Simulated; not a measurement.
This Al4Ni structure is the end of a relaxation. The cell was found from a structure generator's guess, not taken from experiment.

These are results of an electronic-structure code, DFT PBE, scalar-relativistic, plane waves, PAW, not measurements. Cutoff 420 eV, Γ-centred mesh, Gaussian smearing, no spin polarisation.

```
Al Ni
1.0
     2.81157    0.00000    0.00000
    -1.40578    2.43489    0.00000
     0.00000    0.00000   11.26551
Al Ni
4 1
Direct
  0.33333 0.66667 0.66636
  0.33333 0.66667 0.33364
  0.66667 0.33333 0.12296
  0.66667 0.33333 0.87704
  0.66667 0.33333 0.50000
```

The zero of energy is the elements' standard structures at the same level; no fitted shifts are applied.

**Question.** What space group does it have?

**Answer.** P-6m2 (No. 187). Conventional cell: a = 2.812 Å, c = 11.266 Å. Al on its first site has 3 Ni at 2.48 Å and 9 Al at 2.81–2.88 Å; Al on its second site has 10 Al at 2.77–2.88 Å; Ni is surrounded by 6 Al at 2.48 Å and 6 Ni at 2.81 Å.

**Question.** How far does it lie from the elements in energy?

**Answer.** −0.12 eV/atom.

**Question.** Is it a metal?

**Answer.** Yes, bands cross the Fermi level on the 12×12×4 mesh.

The last run used a 12×12×4 mesh (in the run's order of axes) for its 5-atom cell and Gaussian smearing of 0.10 eV. Trial moments died out on the coarse mesh, so the last step has no spin; another magnetic start might hold. A structure relaxed within its symmetry needn't be a true minimum. Another cell of the same search, in P4/nmm, lies 127 meV/atom lower, so this cell isn't the stable form at this level.

Timing: 3 of the runs behind this (PBE cell relaxation; inputs of 5 to 10 atoms) took 27 s to 3 min of wall time each, on one thread of Intel Xeon Platinum 8375C (Ice Lake). Launch command: `dft run input.yaml --threads 1 --pin off --max-ram 2560MiB --backend cpu --events-out ev --progress --plain --runs-dir out`. The hosts were shared with other jobs. The program was a development build.
